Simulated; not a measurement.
Relaxing LaSb in the rocksalt type

First guess:

```xyz
2
Lattice="0.0000 3.1855 3.1855 3.1855 0.0000 3.1855 3.1855 3.1855 0.0000" Properties=species:S:1:pos:R:3 pbc="T T T"
La    0.0000    0.0000    0.0000
Sb    3.1855    3.1855    3.1855
```

The calculation used an electronic-structure code, DFT, PBE, PAW with the program's default frozen-core files, scalar-relativistic.

Cell and atoms relax within the symmetry of the start on a 11×11×11 k mesh with 0.03 eV Fermi–Dirac smearing.

The start is built from a prototype, known or not as a phase of this compound; the cutoff is 420 eV.

Spin–orbit coupling is left out, though it moves levels of the heavy atoms by tenths of an eV or more.

Task: What is the pressure of the first guess?

Result: 5.10 GPa.

Task: What does it relax to?

Result: a = 6.551 Å, b = 6.551 Å, c = 6.551 Å, α = 90.00°, β = 90.00°, γ = 90.00° (conventional cell), 35.14 Å³ per atom:
Space group Fm-3m (No. 225). a = 6.551 Å, b = 6.551 Å, c = 6.551 Å, α = 90.00°, β = 90.00°, γ = 90.00°
```
atom  site  symmetry       x       y       z
  La    4a      m-3m  0.0000  0.0000  0.0000
  Sb    4b      m-3m  0.5000  0.0000  0.0000
```

Task: How much energy does the relaxation release?

Result: 41 meV/atom.

Timing: the run behind this (2 atoms in its input) took 16 s of wall time on one thread (processor not recorded). Command: `dft run input.yaml --threads 1 --pin off --max-ram 2048MiB --backend cpu --events-out ev --progress --plain --runs-dir out`. The program was a development build.
